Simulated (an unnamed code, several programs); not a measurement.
Ga2SbP, ordered on the zincblende lattice (R3m) with 4 atoms a cell, relaxed with r2SCAN in the unnamed code (plane waves, PAW): the symmetry is R3m (No. 160, trigonal); a = 4.100 Å, c = 20.136 Å in the conventional setting, 24.43 Å³ an atom. P is surrounded by 4 Ga at 2.36–2.47 Å; Sb is surrounded by 4 Ga at 2.57–2.65 Å; Ga is surrounded by 3 P at 2.47 Å and 1 Sb at 2.65 Å; Ga is surrounded by 1 P at 2.36 Å and 3 Sb at 2.57 Å. The cell was then scaled with its shape and fractional coordinates held, which makes it stiffer than a relaxed compression. Spin-unpolarised throughout. Whether this structure exists isn't addressed.

```
V (Å³/atom)  E (meV/atom)
     22.967         20.44
     23.700          4.82
     24.433          0.00
     25.899         16.41
```

Question: Pass a cubic E = c₀ + c₁u + c₂u² + c₃u³, with u = V − 24.250 Å³, through these points.

Answer: c₀ = 0.28, c₁ = -3.136, c₂ = 8.942, c₃ = -0.6718 (meV and Å³).

Question: Where is the minimum, and what bulk modulus follows?

Answer: dE/du = 0 at u = +0.179, so V₀ = 24.43 Å³. B = V₀ d²E/dV² = 24.43 × (2c₂ + 6c₃u) = 24.43 × 17.163 = 419 meV/Å³, and 1 meV/Å³ is 0.16022 GPa: 67 GPa. A third-order Birch-Murnaghan fit to all five points gives 24.43 Å³ and 66 GPa.

Question: Predict the energy and the pressure at the withheld volume, 25.166 Å³.

Answer: With u = +0.916: E ≈ 4.39 meV and P = −dE/dV ≈ -1.85 GPa. The run gives 4.35 meV and, from its stress, -1.84 GPa.

Run times: 5 of the runs behind this (r2SCAN single point; inputs of 4 atoms) needed 11 to 13 s of wall time each (median 12 s), on 2 threads of Arm Neoverse V1. Launch command: `dft run input.yaml --threads 2 --pin off --max-ram 2764MiB --backend cpu --events-out ev --progress --plain --runs-dir out`. The hosts were shared with other jobs. The unnamed code was a development build.
